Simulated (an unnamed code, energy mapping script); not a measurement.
# Spin model of VAs in the zinc-blende structure from collinear orders, part 2 of 3

How strongly do the moments of VAs in the zinc-blende structure couple under PBE+U (3.2 eV)? The plan is to run several orders and fit a Heisenberg model.

PBE with U = 3.2 eV on V d, ortho-atomic projectors; plane waves, U on orthogonalised atomic orbitals unless named otherwise, collinear spin, no spin–orbit coupling.

So far. Step 4 (Run 1 (parallel; cell A, 4 atoms)): The run ends ferromagnetic.

## (5) Compensated +− start in cell A (4 atoms)

This order reverses 6 of the 12 neighbours at 4.14 Å, 6 of the 6 neighbours at 5.85 Å and 12 of the 24 neighbours at 7.17 Å, counted for an average magnetic atom.

Contents of input.yaml:

```yaml
crystal:
  lattice:
    - [0.0, -2.925715122, -2.925715122]
    - [-2.925715122, 0.0, -2.925715122]
    - [2.925715122, 2.925715122, -5.851430244]
  atoms:
    - { symbol: V, position: [0.5, 0.5, 0.5], spin: 1.5 }
    - { symbol: V, position: [0.0, 0.0, 0.0], spin: -1.5 }
    - { symbol: As, position: [0.125, 0.125, 0.625] }
    - { symbol: As, position: [0.625, 0.625, 0.125] }
magnetization:
  spin_polarized: true
kpoints:
  mp_grid: { grid: [11, 11, 11] }
hamiltonian:
  xc: pbe
  hubbard:
    sites:
      - { species: V, l: d, u_eff: 3.2 }
      - { site: 0, l: d, u_eff: 3.2, starting_ns: [{ spin: up, occupation_matrix: v1_major }, { spin: down, occupation_matrix: v1_minor }] }
      - { site: 1, l: d, u_eff: 3.2, starting_ns: [{ spin: up, occupation_matrix: v1_minor }, { spin: down, occupation_matrix: v1_major }] }
    projectors: ortho-atomic
    occupation_matrices:
      v1_major:
        matrix:
          - [0.963, 0.0, 0.0, 0.0, 0.0]
          - [0.0, 0.365, 0.0, 0.0, 0.0]
          - [0.0, 0.0, 0.365, 0.0, 0.0]
          - [0.0, 0.0, 0.0, 0.963, 0.0]
          - [0.0, 0.0, 0.0, 0.0, 0.365]
      v1_minor:
        matrix:
          - [0.045, 0.0, 0.0, 0.0, 0.0]
          - [0.0, 0.147, 0.0, 0.0, 0.0]
          - [0.0, 0.0, 0.147, 0.0, 0.0]
          - [0.0, 0.0, 0.0, 0.045, 0.0]
          - [0.0, 0.0, 0.0, 0.0, 0.147]
scf:
  occupations: { method: fermi_dirac, width: 0.1 }
output:
  eigenvalues: true
  write_density: true
  write_potential: true
  elf: true
  volumetric_format: npy
```

Command:

```console
$ dft run input.yaml --threads 4 --pin off --max-ram 8192MiB --backend cpu --events-out ev --progress --plain --runs-dir out
```

Numbers of over 12 decimals in the logs are rounded to 6 here.

The program printed:

```text
[...]
Crystal: 4 atoms, lattice volume = 100.174 Å³
Basis set: ecut = 420 eV, 1919 PW (Γ)
Bands: 36, of which v1, the nominal top of the filled ones, is band 28 counted from 1 (27 counted from 0)
Symmetry: 6 space group operations
[...]
k-points: 146 of 1331 (time reversal used)
[...]
Starting moments: Σ|m| = 3 μB on 2 of 4 sites
Starting magnetic order: antiferromagnet; a translation exchanges its spin sublattices: spin-degenerate at every k-point
[...]
SCF iter   1: F=—  HF=-15531.035239 eV  |F-HF|=—  |Δ(HF+E_count)|=         —  Δρ=3.88e-2 (↑3.88e-2 ↓3.88e-2)  dr2=2.36e0  dr2_m=8.56e-1  M=0.000 μB ∫|m|=4.674 μB  β_m=1.00  ethr=3.10e-3  ⟨swp⟩=5.5  Hψ=17797  notcnv=0
[...]
SCF iter  17: F=-15531.726635 eV  HF=-15531.726635 eV  |F-HF|=6.64e-10  |Δ(HF+E_count)|=   1.54e-7  Δρ=2.92e-6 (↑2.92e-6 ↓2.92e-6)  dr2=8.45e-9  dr2_m=5.98e-9  M=0.000 μB ∫|m|=5.414 μB  ethr=1.79e-10  ⟨swp⟩=2.6  Hψ=15723  notcnv=0
SCF 1 converged in 17 iterations: F = -15531.726635 eV  dr2 = 8.45e-9
[...]
SCF converged after 17 iterations
Magnetization: 0.0000 μB (28.0000 up, 28.0000 down)
Absolute magnetization: 5.4101 μB (∫|ρ↑−ρ↓|, with the PAW one-centre terms)
[...]
Per-site moments (μB) at R_I (Å): [(2.147060, 1.045169), (-2.147060, 1.045169), (-0.103385, 1.045169), (0.103385, 1.045169)]
Free energy (F): -15531.726635 eV
[...]
Internal energy: -15531.717954 eV  (E = F + TS)
E sigma→0 (E₀):  -15531.722294 eV
Entropy (-TS):   -0.008681 eV (-2.170 meV/atom)
Fermi energy:    7.455238 eV
[...]
--- Specified on-site occupations, and those of the state reported ---
  electrons in the specified blocks: 7.1040 specified, 7.0742 found
[...]
--- Band table (eV; the first three rows and the last of 292) ---
  k-point 0 ↑: bands = [... 24 lower, 5.9594, 5.9594, 6.9076, 6.9076, 8.9638, 10.3010, 10.3010, 10.7880, ... 4 higher]
  k-point 1 ↑: bands = [... 24 lower, 5.9639, 5.9639, 6.8975, 6.8975, 8.9713, 10.2995, 10.2995, 10.8398, ... 4 higher]
  k-point 2 ↑: bands = [... 24 lower, 5.9765, 5.9765, 6.8700, 6.8700, 9.0003, 10.2954, 10.2954, 10.9641, ... 4 higher]
  k-point 145 ↓: bands = [... 24 lower, 5.8711, 6.0375, 6.5828, 7.0503, 7.8895, 8.2952, 8.7465, 9.6723, ... 4 higher]
Occupation matrices written to <dir>
```

Wall time 23 s (4 threads of Arm Neoverse V2, shared host); peak memory 0.96 GiB; 90 s of CPU time.

Spin moment in the sphere by atom:

| atom | spin moment in the sphere (μB) |
| --- | --- |
| V1 | 2.15 |
| V2 | -2.15 |
| As3 | -0.10 |
| As4 | 0.10 |

The run ends antiferromagnetic, 35.29 meV a magnetic atom above the parallel order of its cell (energies taken at zero occupation width, not the printed F).

Spin density in the ac plane at fractional y = 0.000, with atoms of V within 0.2 Å of it.

Values in e/Å³, 24 rows by 14 columns, each cell a mean:
```
-2.0 -1.6 -0.7 -0.2 -0.1  0.0  0.0  0.0  0.0  0.0 -0.1 -0.1 -0.6 -1.4
-0.8 -0.8 -0.6 -0.2 -0.1  0.0  0.0  0.0  0.0  0.0  0.0 -0.1 -0.3 -0.7
-0.2 -0.2 -0.2 -0.1 -0.1  0.0  0.0  0.0  0.0  0.0  0.0  0.0 -0.1 -0.2
-0.1 -0.1 -0.1 -0.1  0.0  0.0  0.0  0.0  0.0  0.0  0.0  0.0  0.0 -0.1
 0.0  0.0  0.0  0.0  0.0  0.0  0.0  0.0  0.0  0.0  0.0  0.0  0.0  0.0
 0.0  0.0  0.0  0.0  0.0  0.0  0.0  0.0  0.0  0.0  0.0  0.0  0.0  0.0
 0.0  0.0  0.0  0.0  0.0  0.0  0.0  0.0  0.0  0.0  0.0  0.0  0.0  0.0
 0.0  0.0  0.0  0.0  0.0  0.0  0.0  0.0  0.0  0.0  0.0  0.0  0.0  0.0
 0.0  0.0  0.0  0.0  0.0  0.0  0.0  0.0  0.0  0.0  0.0  0.0  0.0  0.0
 0.0  0.0  0.0  0.0  0.0  0.0  0.0  0.0  0.0  0.0  0.0  0.0  0.0  0.0
 0.0  0.0  0.0  0.0  0.0  0.0  0.0  0.0  0.0  0.0  0.0  0.0  0.0  0.0
 0.0  0.0  0.0  0.0  0.0  0.0  0.0  0.0  0.0  0.0  0.0  0.0  0.0  0.0
 0.0  0.0  0.0  0.0  0.0  0.0  0.0  0.0  0.0  0.0  0.0  0.0  0.0  0.0
 0.0  0.0  0.0  0.0  0.0  0.0  0.0  0.0  0.0  0.0  0.0  0.0  0.0  0.0
 0.0  0.0  0.0  0.0  0.0  0.0  0.0  0.0  0.0  0.0  0.0  0.0  0.0  0.0
 0.0  0.0  0.0  0.0  0.0  0.0  0.0  0.0  0.0  0.0  0.0  0.0  0.0  0.0
 0.0  0.0  0.0  0.0  0.0  0.0  0.0  0.0  0.0  0.0  0.0  0.0  0.0  0.0
 0.0  0.0  0.0  0.0  0.0  0.0  0.0  0.0  0.0  0.0  0.0  0.0  0.0  0.0
 0.0  0.0  0.0  0.0  0.0  0.0  0.0  0.0  0.0  0.0  0.0  0.0  0.0  0.0
 0.0  0.0  0.0  0.0  0.0  0.0  0.0  0.0  0.0  0.0  0.0  0.0  0.0  0.0
-0.1 -0.1 -0.1  0.0  0.0  0.0  0.0  0.0  0.0  0.0 -0.1 -0.1 -0.1 -0.1
-0.5 -0.4 -0.1 -0.1  0.0  0.0  0.0  0.0  0.0  0.0 -0.1 -0.2 -0.5 -0.4
-1.6 -1.1 -0.3 -0.1  0.0  0.0  0.0  0.0  0.0  0.0 -0.1 -0.3 -1.0 -1.6
-2.6 -1.6 -0.4 -0.1  0.0  0.0  0.0  0.0  0.0  0.0 -0.1 -0.2 -0.9 -2.1
```
Columns run along a (4.1 Å), rows up along c (7.2 Å). Atoms in or near the plane, at fractional coordinates: V at (0.00, 0.00).

ELF in the ac plane at fractional y = 0.000, with atoms of V within 0.2 Å of it. It is the smooth field of the valence electrons, not physical close to the nuclei.

Ten even steps from '_' (0.03) to '@' (0.76), each cell a mean:
```
@@@@%%--..--******==..::%%@@
%%%%##--....--==----....++%%
------::................::::
----------..________....----
@@@@@@%%##==::______..--**##
@@@@@@@@%%##==..____..==##%%
%%####%%%%%%**--..__..==##%%
##**++++##%%##++..__..==##%%
%%**====##%%%%##--....--##%%
%%##**++##%%%%##==....--**%%
@@%%%%%%%%%%@@%%++::__..++%%
%%@@@@@@@@@@@@%%++::__..--**
**##%%%%%%%%##**--..____..--
::==++++**++++--::..______..
__....::::::....____________
____________________________
________....________________
____....::::::....__________
__..::--========--::________
__..::==++****++==--..______
::..::==**######**==::..::::
##++::--**%%%%%%##++::==####
@@@@++::++##%%%%##++::==@@@@
@@@@**::--**%%%%##++..--@@@@
```
Columns run along a (4.1 Å), rows up along c (7.2 Å). Atoms in or near the plane, at fractional coordinates: V at (0.00, 0.00).

## (6) Run 3 (parallel; cell B, 4 atoms)

The parallel order again, as the reference for this cell.

This run holds the same structure in another cell (c 7.167 → 5.851 Å, α 73.2 → 90.0°, β 73.2 → 90.0°, γ 60.0 → 90.0°).

Contents of input.yaml:

```yaml
crystal:
  lattice:
    - [0.0, -2.925715122, -2.925715122]
    - [0.0, 2.925715122, -2.925715122]
    - [5.851430244, 0.0, 0.0]
  atoms:
    - { symbol: V, position: [0.5, 0.5, 0.5], spin: 1.5 }
    - { symbol: V, position: [0.0, 0.0, 0.0], spin: 1.5 }
    - { symbol: As, position: [0.0, 0.5, 0.75] }
    - { symbol: As, position: [0.5, 0.0, 0.25] }
magnetization:
  spin_polarized: true
kpoints:
  mp_grid: { grid: [9, 9, 7] }
hamiltonian:
  xc: pbe
  hubbard:
    sites:
      - { species: V, l: d, u_eff: 3.2 }
      - { site: 0, l: d, u_eff: 3.2, starting_ns: [{ spin: up, occupation_matrix: v1_major }, { spin: down, occupation_matrix: v1_minor }] }
      - { site: 1, l: d, u_eff: 3.2, starting_ns: [{ spin: up, occupation_matrix: v1_major }, { spin: down, occupation_matrix: v1_minor }] }
    projectors: ortho-atomic
    occupation_matrices:
      v1_major:
        matrix:
          - [0.963, 0.0, 0.0, 0.0, 0.0]
          - [0.0, 0.365, 0.0, 0.0, 0.0]
          - [0.0, 0.0, 0.365, 0.0, 0.0]
          - [0.0, 0.0, 0.0, 0.963, 0.0]
          - [0.0, 0.0, 0.0, 0.0, 0.365]
      v1_minor:
        matrix:
          - [0.045, 0.0, 0.0, 0.0, 0.0]
          - [0.0, 0.147, 0.0, 0.0, 0.0]
          - [0.0, 0.0, 0.147, 0.0, 0.0]
          - [0.0, 0.0, 0.0, 0.045, 0.0]
          - [0.0, 0.0, 0.0, 0.0, 0.147]
scf:
  occupations: { method: fermi_dirac, width: 0.1 }
output:
  eigenvalues: true
```

The program printed:

```text
[...]
Crystal: 4 atoms, lattice volume = 100.174 Å³
Basis set: ecut = 420 eV, 1923 PW (Γ)
Bands: 36, of which v1, the nominal top of the filled ones, is band 28 counted from 1 (27 counted from 0)
Symmetry: 16 space group operations
[...]
k-points: 60 of 567 (time reversal used)
[...]
Starting moments: Σ|m| = 3 μB on 2 of 4 sites
[...]
k-point 0 ↑: bands = [... 24 lower, 5.6815, 5.6822, 5.6822, 6.2476, 6.2476, 6.4423, 7.3199, 8.6041, ... 4 higher]
  k-point 1 ↑: bands = [... 24 lower, 5.6583, 5.6980, 5.6980, 6.1970, 6.1970, 6.2087, 7.7225, 8.7380, ... 4 higher]
  k-point 2 ↑: bands = [... 24 lower, 5.6349, 5.7463, 5.7463, 5.9147, 6.0775, 6.0775, 8.4807, 9.1029, ... 4 higher]
  k-point 59 ↓: bands = [... 24 lower, 6.2489, 6.2896, 8.9871, 9.0007, 9.9524, 9.9674, 10.5052, 10.5299, ... 4 higher]
Occupation matrices written to <dir>
[key lines of the parts left out:]
SCF converged after 17 iterations
Magnetization: 4.0154 μB (30.0077 up, 25.9923 down)
Free energy (F): -15531.803975 eV
Fermi energy:    7.127025 eV
```

The job ended after 21 s (4 threads; peak memory 0.63 GiB).

The run ends ferromagnetic. For each magnetic atom its energy differs from the parallel run of the first cell by 0.00 meV, an error that one common reference would have brought in.

## (7) Order 4: compensated +−, cell B of 4 atoms

This order reverses 8 of the 12 neighbours at 4.14 Å, 0 of the 6 neighbours at 5.85 Å and 16 of the 24 neighbours at 7.17 Å, counted for an average magnetic atom.

input.yaml, as its differences from that of step 6:

```diff
@@ -7,3 +7,3 @@
     - { symbol: V, position: [0.5, 0.5, 0.5], spin: 1.5 }
-    - { symbol: V, position: [0.0, 0.0, 0.0], spin: 1.5 }
+    - { symbol: V, position: [0.0, 0.0, 0.0], spin: -1.5 }
     - { symbol: As, position: [0.0, 0.5, 0.75] }
@@ -20,3 +20,3 @@
       - { site: 0, l: d, u_eff: 3.2, starting_ns: [{ spin: up, occupation_matrix: v1_major }, { spin: down, occupation_matrix: v1_minor }] }
-      - { site: 1, l: d, u_eff: 3.2, starting_ns: [{ spin: up, occupation_matrix: v1_major }, { spin: down, occupation_matrix: v1_minor }] }
+      - { site: 1, l: d, u_eff: 3.2, starting_ns: [{ spin: up, occupation_matrix: v1_minor }, { spin: down, occupation_matrix: v1_major }] }
     projectors: ortho-atomic
```

The program printed:

```text
[...]
Crystal: 4 atoms, lattice volume = 100.174 Å³
Basis set: ecut = 420 eV, 1923 PW (Γ)
Bands: 36, of which v1, the nominal top of the filled ones, is band 28 counted from 1 (27 counted from 0)
Symmetry: 8 space group operations
[...]
k-points: 60 of 567 (time reversal used)
[...]
Starting moments: Σ|m| = 3 μB on 2 of 4 sites
[...]
k-point 0 ↑: bands = [... 24 lower, 5.9038, 6.0419, 6.5183, 6.5183, 8.1375, 9.4273, 9.4273, 10.5998, ... 4 higher]
  k-point 1 ↑: bands = [... 24 lower, 5.8937, 6.1316, 6.5140, 6.5140, 8.2672, 9.5086, 9.5086, 10.6428, ... 4 higher]
  k-point 2 ↑: bands = [... 24 lower, 5.8795, 6.1075, 6.5045, 6.5045, 8.5884, 9.7246, 9.7246, 10.7812, ... 4 higher]
  k-point 59 ↓: bands = [... 24 lower, 5.6748, 6.1942, 6.3475, 7.1832, 7.7273, 7.8435, 8.1113, 10.0031, ... 4 higher]
Occupation matrices written to <dir>
[key lines of the parts left out:]
SCF converged after 17 iterations
Magnetization: 0.0000 μB (28.0000 up, 28.0000 down)
Free energy (F): -15531.665783 eV
Fermi energy:    7.528231 eV
```

The job ended after 10 s (4 threads; peak memory 0.6 GiB; 40 s of CPU time).

The run ends antiferromagnetic, 68.27 meV a magnetic atom above the parallel order of its cell (energies taken at zero occupation width, not the printed F).

## (8) Order 5: parallel, cell C of 6 atoms

A new cell needs its own zero of energy.

Contents of input.yaml:

```yaml
crystal:
  lattice:
    - [0.0, 2.925715122, 2.925715122]
    - [-2.925715122, 0.0, -2.925715122]
    - [-5.851430244, -5.851430244, 5.851430244]
  atoms:
    - { symbol: V, position: [0.0, 0.0, 0.0], spin: 1.5 }
    - { symbol: V, position: [0.333333333, 0.666666667, 0.666666667], spin: 1.5 }
    - { symbol: V, position: [0.666666667, 0.333333333, 0.333333333], spin: 1.5 }
    - { symbol: As, position: [0.333333333, 0.666666667, 0.916666667] }
    - { symbol: As, position: [0.666666667, 0.333333333, 0.583333333] }
    - { symbol: As, position: [0.0, 0.0, 0.25] }
magnetization:
  spin_polarized: true
kpoints:
  mp_grid: { grid: [11, 11, 4] }
hamiltonian:
  xc: pbe
  hubbard:
    sites:
      - { species: V, l: d, u_eff: 3.2 }
      - { site: 0, l: d, u_eff: 3.2, starting_ns: [{ spin: up, occupation_matrix: v1_major }, { spin: down, occupation_matrix: v1_minor }] }
      - { site: 1, l: d, u_eff: 3.2, starting_ns: [{ spin: up, occupation_matrix: v1_major }, { spin: down, occupation_matrix: v1_minor }] }
      - { site: 2, l: d, u_eff: 3.2, starting_ns: [{ spin: up, occupation_matrix: v1_major }, { spin: down, occupation_matrix: v1_minor }] }
    projectors: ortho-atomic
    occupation_matrices:
      v1_major:
        matrix:
          - [0.963, 0.0, 0.0, 0.0, 0.0]
          - [0.0, 0.365, 0.0, 0.0, 0.0]
          - [0.0, 0.0, 0.365, 0.0, 0.0]
          - [0.0, 0.0, 0.0, 0.963, 0.0]
          - [0.0, 0.0, 0.0, 0.0, 0.365]
      v1_minor:
        matrix:
          - [0.045, 0.0, 0.0, 0.0, 0.0]
          - [0.0, 0.147, 0.0, 0.0, 0.0]
          - [0.0, 0.0, 0.147, 0.0, 0.0]
          - [0.0, 0.0, 0.0, 0.045, 0.0]
          - [0.0, 0.0, 0.0, 0.0, 0.147]
scf:
  occupations: { method: fermi_dirac, width: 0.1 }
output:
  eigenvalues: true
```

The program printed:

```text
[...]
Crystal: 6 atoms, lattice volume = 150.261 Å³
Basis set: ecut = 420 eV, 2877 PW (Γ)
Bands: 54, of which v1, the nominal top of the filled ones, is band 42 counted from 1 (41 counted from 0)
Symmetry: 18 space group operations
[...]
k-points: 58 of 484 (time reversal used)
[...]
Starting moments: Σ|m| = 4.5 μB on 3 of 6 sites
[...]
k-point 0 ↑: bands = [... 38 lower, 5.6820, 5.6820, 5.6821, 6.3170, 6.3170, 6.3170, 6.3170, 8.6227, ... 8 higher]
  k-point 1 ↑: bands = [... 38 lower, 5.5578, 5.7422, 5.7422, 6.0962, 6.0962, 6.4979, 6.4979, 8.1933, ... 8 higher]
  k-point 2 ↑: bands = [... 38 lower, 5.2382, 5.8924, 5.8924, 5.8924, 5.8924, 6.5698, 6.5698, 8.0450, ... 8 higher]
  k-point 57 ↓: bands = [... 38 lower, 6.5326, 9.1302, 9.1302, 9.3913, 10.0049, 10.0049, 10.1605, 10.5219, ... 8 higher]
Occupation matrices written to <dir>
[key lines of the parts left out:]
SCF converged after 17 iterations
Magnetization: 6.0228 μB (45.0114 up, 38.9886 down)
Free energy (F): -23297.705908 eV
Fermi energy:    7.128202 eV
```

Wall time 45 s (4 threads); peak memory 1 GiB.

The run ends ferromagnetic. For each magnetic atom its energy differs from the parallel run of the first cell by 0.00 meV, an error that one common reference would have brought in.

## (9) Run 6 (uncompensated ++−; cell C, 6 atoms)

This order reverses 4 of the 12 neighbours at 4.14 Å, 4 of the 6 neighbours at 5.85 Å and 12 of the 24 neighbours at 7.17 Å, counted for an average magnetic atom.

input.yaml, as its differences from that of step 8:

```diff
@@ -8,3 +8,3 @@
     - { symbol: V, position: [0.333333333, 0.666666667, 0.666666667], spin: 1.5 }
-    - { symbol: V, position: [0.666666667, 0.333333333, 0.333333333], spin: 1.5 }
+    - { symbol: V, position: [0.666666667, 0.333333333, 0.333333333], spin: -1.5 }
     - { symbol: As, position: [0.333333333, 0.666666667, 0.916666667] }
@@ -23,3 +23,3 @@
       - { site: 1, l: d, u_eff: 3.2, starting_ns: [{ spin: up, occupation_matrix: v1_major }, { spin: down, occupation_matrix: v1_minor }] }
-      - { site: 2, l: d, u_eff: 3.2, starting_ns: [{ spin: up, occupation_matrix: v1_major }, { spin: down, occupation_matrix: v1_minor }] }
+      - { site: 2, l: d, u_eff: 3.2, starting_ns: [{ spin: up, occupation_matrix: v1_minor }, { spin: down, occupation_matrix: v1_major }] }
     projectors: ortho-atomic
```

The program printed:

```text
[...]
Crystal: 6 atoms, lattice volume = 150.261 Å³
Basis set: ecut = 420 eV, 2877 PW (Γ)
Bands: 54, of which v1, the nominal top of the filled ones, is band 42 counted from 1 (41 counted from 0)
Symmetry: 6 space group operations
[...]
k-points: 58 of 484 (time reversal used)
[...]
Starting moments: Σ|m| = 4.5 μB on 3 of 6 sites
[...]
k-point 0 ↑: bands = [... 38 lower, 5.8256, 6.3249, 6.3249, 6.8464, 6.8464, 8.5333, 9.7784, 10.2186, ... 8 higher]
  k-point 1 ↑: bands = [... 38 lower, 5.8013, 6.2962, 6.2962, 6.8697, 6.8697, 8.4823, 9.8935, 10.2174, ... 8 higher]
  k-point 2 ↑: bands = [... 38 lower, 5.8099, 6.2685, 6.2685, 6.8913, 6.8913, 8.4352, 10.0215, 10.2162, ... 8 higher]
  k-point 57 ↓: bands = [... 38 lower, 6.3716, 6.5614, 7.0766, 7.9000, 8.1074, 8.7515, 9.2405, 9.6685, ... 8 higher]
Occupation matrices written to <dir>
[key lines of the parts left out:]
SCF converged after 22 iterations
Magnetization: 2.0176 μB (43.0088 up, 40.9912 down)
Free energy (F): -23297.650092 eV
Fermi energy:    7.364618 eV
```

It took 54 s on 4 threads; peak memory 1.1 GiB; 3.5 min of CPU time.

The run ends ferrimagnetic, 16.70 meV a magnetic atom above the parallel order of its cell (energies taken at zero occupation width, not the printed F).

(Part 2 of 3 ends here.)

[Logs and program files are shortened in this print: banners, set-up blocks, solver, clock and traceback lines can be left out without a mark of their own.]

[Logs are printed without paths, hosts, clocks, repeated set-up lines and the standing remarks that a program may print on its own settings, such as how far it seeks lower states.]

[Hosts, paths, dates, database ids (printed as entryN), source tags and the programs' standing remarks are cut or masked in the printed files.]

[Where a cell is said to come from a database of computed structures, the database is the Materials Project.]
